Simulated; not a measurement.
**Notes on HgBi$_{2}$S$_{4}$**

```yaml
crystal:
  lattice:
    - [0.00000, 6.00341, 0.00000]
    - [6.00341, 0.00000, 0.00000]
    - [3.00170, 3.00170, -5.56750]
  atoms:
    - { symbol: S, position: [0.37000, 0.38000, 0.74000] }
    - { symbol: S, position: [0.62000, 0.11000, 0.26000] }
    - { symbol: S, position: [0.89000, 0.88000, 0.74000] }
    - { symbol: S, position: [0.12000, 0.63000, 0.26000] }
    - { symbol: Hg, position: [0.50000, 0.50000, 0.00000] }
    - { symbol: Bi, position: [0.75000, 0.25000, 0.50000] }
    - { symbol: Bi, position: [0.00000, 0.00000, 0.00000] }
```

Level: PBE, no spin polarisation; 420 eV; 5×5×5 Γ-centred mesh; gaussian occupations (width 0.0349 eV); the program, fixed geometry.

**Stress.** The pressure is 10.0 GPa (compression positive), so with the atoms held at these fractions the cell would first expand; the forces are large, so a full relaxation may end otherwise.
**Contacts.** S–Bi at 2.53 Å: least valence density 0.50 e/Å³ and ELF 0.40 there. S–Hg at 2.60 Å: least valence density 0.40 e/Å³ and ELF 0.28 there. Both are smooth PAW fields, read partly inside the augmentation spheres.
**Electronic structure.** The gap is 0.44 eV, indirect (the least direct gap found is 1.04 eV).
**Forces.** The largest is on S1 (and as large on other atoms): 1.95 eV/Å, components (1.95, 0.00, 0.13). It makes 129° with the line to a nearest neighbour, Bi7 at 2.53 Å.

Origin: a known structure type with other elements, at an estimated volume, so it need not be a known compound. Caveats: no spin-orbit coupling, which can shift this gap by tenths of an eV; atoms or cell far from equilibrium; the mesh misses a band edge that the path finds.

The run behind this (7 atoms in its input) needed 1.8 min on one thread (processor not recorded). The program was a development build.
